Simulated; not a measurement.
This Y2Be2Te3S2 structure is the end of a relaxation. The cell was found from a structure generator's guess, not taken from experiment.

These are results of DFT PBE, scalar-relativistic, plane waves, PAW, not measurements. Cutoff 420 eV, Γ-centred mesh, Gaussian smearing, no spin polarisation.

```cif
data_structure
_symmetry_space_group_name_H-M 'P 1'
_symmetry_Int_Tables_number 1
_cell_length_a 7.9620
_cell_length_b 7.9620
_cell_length_c 7.9620
_cell_angle_alpha 138.950
_cell_angle_beta 138.950
_cell_angle_gamma 59.451
_cell_volume 215.53
loop_
_atom_site_label
_atom_site_type_symbol
_atom_site_fract_x
_atom_site_fract_y
_atom_site_fract_z
_atom_site_occupancy
Y1 Y 0.50000 0.00000 0.50000 1
Y2 Y 0.00000 0.50000 0.50000 1
Be1 Be 0.24247 0.24247 0.00000 1
Be2 Be 0.75753 0.75753 0.00000 1
Te1 Te 0.25000 0.75000 0.50000 1
Te2 Te 0.75000 0.25000 0.50000 1
Te3 Te 0.50000 0.50000 0.00000 1
S1 S 0.90190 0.90190 0.00000 1
S2 S 0.09810 0.09810 0.00000 1
```

The zero of energy is the elements' standard structures at the same level; no fitted shifts are applied.

(1) What space group does it have?

(2) What is its formation energy per atom?

(3) Is it a metal?

(4) From what recipe could a structure generator have reached it?

## Answers

(1) I4/mmm (No. 139). Conventional cell: a = 5.583 Å, c = 13.829 Å. Around Y lie 2 Te at 2.79 Å, 4 S at 3.10 Å and 2 Te at 3.46 Å; Be has 1 S at 2.00 Å and 4 Te at 2.79 Å; Te on a site of symmetry -4m2 has 4 Be at 2.79 Å and 2 Y at 3.46 Å; around S lie 1 Be at 2.00 Å, 1 S at 2.71 Å and 4 Y at 3.10 Å; 1 more site not described.

(2) −0.69 eV/atom.

(3) Yes, bands cross the Fermi level on the 8×8×8 mesh.

(4) One such recipe: species swapped into a database cell of Ce2Mn2Se2O3 (I4/mmm, No. 139). Other recipes can lead to the same cell.

The last run used an 8×8×8 mesh for its 9-atom cell and Gaussian smearing of 0.10 eV. Spin–orbit coupling, which can matter for Te, is left out. The reference forms of S and Te are held partly by dispersion forces, which this level lacks. A later test with randomly moved atoms led to a structure 309 meV/atom lower, so this end is a saddle point or a shallow minimum. Another cell of the same search, in P1, lies 0.31 eV/atom lower, so this cell isn't the stable form at this level.

Timing: 3 of the runs behind this (PBE cell relaxation; inputs of 9 atoms) took 4.4 to 7.8 min of wall time each, on 1 to 4 threads of Arm Neoverse N1. Launch command of the longest: `dft run input.yaml --threads 1 --pin off --max-ram 2560MiB --backend cpu --events-out ev --progress --plain --runs-dir out`. The hosts were shared, so the times are rough. The program was a development build.
